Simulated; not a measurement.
All numbers below come from an electronic-structure code, DFT PBE, scalar-relativistic, plane waves, PAW. Several structures of Cd₂Te from a search were relaxed, and the powder pattern of one of them was computed from 10° to 70° in 2θ (λ = 1.5406 Å).

Cu Kα1 powder pattern (kinematic, no thermal factors).
```
2θ (°)  relative intensity
 18.95                  12
 23.39                   8
 24.61                  34
 24.63                 100
 27.58                  58
 28.63                  65
 29.07                   1
 31.64                  12
 35.09                  36
 37.64                  90
 38.44                   5
 40.16                  16
 40.35                  37
 42.59                  25
 43.63                  24
 44.93                   2
 45.19                  31
 46.06                  34
 47.83                  11
 47.95                   8
 48.92                   3
 50.22                  26
 50.45                   1
 50.62                   2
 51.26                   2
 52.16                   6
 52.39                   2
 52.75                   2
 55.51                   3
 56.95                   3
 58.24                  10
 59.28                  13
 60.26                   1
 61.74                   3
 62.87                  26
 63.08                   2
 63.17                   2
 64.32                   7
 64.42                   6
 65.55                   4
 65.76                   5
 66.09                   2
 66.36                   6
 67.18                   2
 68.10                  15
 68.44                   2
 69.77                  11
 69.97                   5
```

Task: Which structure gives it?
A.

```
Cd Te
1.0
     6.13859    0.00000    0.00000
     0.00000    7.23011    0.00000
     0.00000    0.00000    4.46723
Cd Te
4 2
Direct
  0.31338 0.89310 0.50000
  0.68662 0.10690 0.50000
  0.18662 0.39310 0.00000
  0.81338 0.60690 0.00000
  0.50000 0.50000 0.50000
  0.00000 0.00000 0.00000
```

B.

```
Cd Te
1.0
     2.57429    1.48626    7.64957
    -2.57429    1.48626    7.64957
     0.00000   -2.97253    7.64957
Cd Te
4 2
Cartesian
  0.9121 1.5799 11.4744
  0.9121 -1.5799 11.4744
  -1.8243 0.0000 11.4744
  0.0000 0.0000 0.0000
  0.0000 0.0000 8.9927
  0.0000 0.0000 13.9560
```

C.

```
Cd Te
1.0
     4.30100    0.00000    0.00000
    -2.15050    3.72477    0.00000
     0.00000    0.00000    5.33916
Cd Te
2 1
Direct
  0.33333 0.66667 0.32623
  0.66667 0.33333 0.67377
  0.00000 0.00000 0.00000
```

Result: A. Its strongest line, at 2θ = 24.63°, has d = λ/(2 sin θ) = 3.612 Å and is the (1 0 1) reflection of the conventional Pnnm cell with a = 6.139 Å, b = 7.230 Å, c = 4.467 Å. The others have their strongest lines at 29.2° (P-3m1); 36.8° (R32). In energy it is level with the lowest of those shown within the noise.

These are computed cells and needn't be stable.

Run times: 3 of the runs behind this (PBE cell relaxation; inputs of 3 to 6 atoms) took 72 s to 2.5 min of wall time each, on one thread of Intel Xeon at 2.7 GHz. Launch command: `dft run input.yaml --threads 1 --pin off --max-ram 2560MiB --backend cpu --events-out ev --progress --plain --runs-dir out`. The hosts were shared, and the program was a development build.
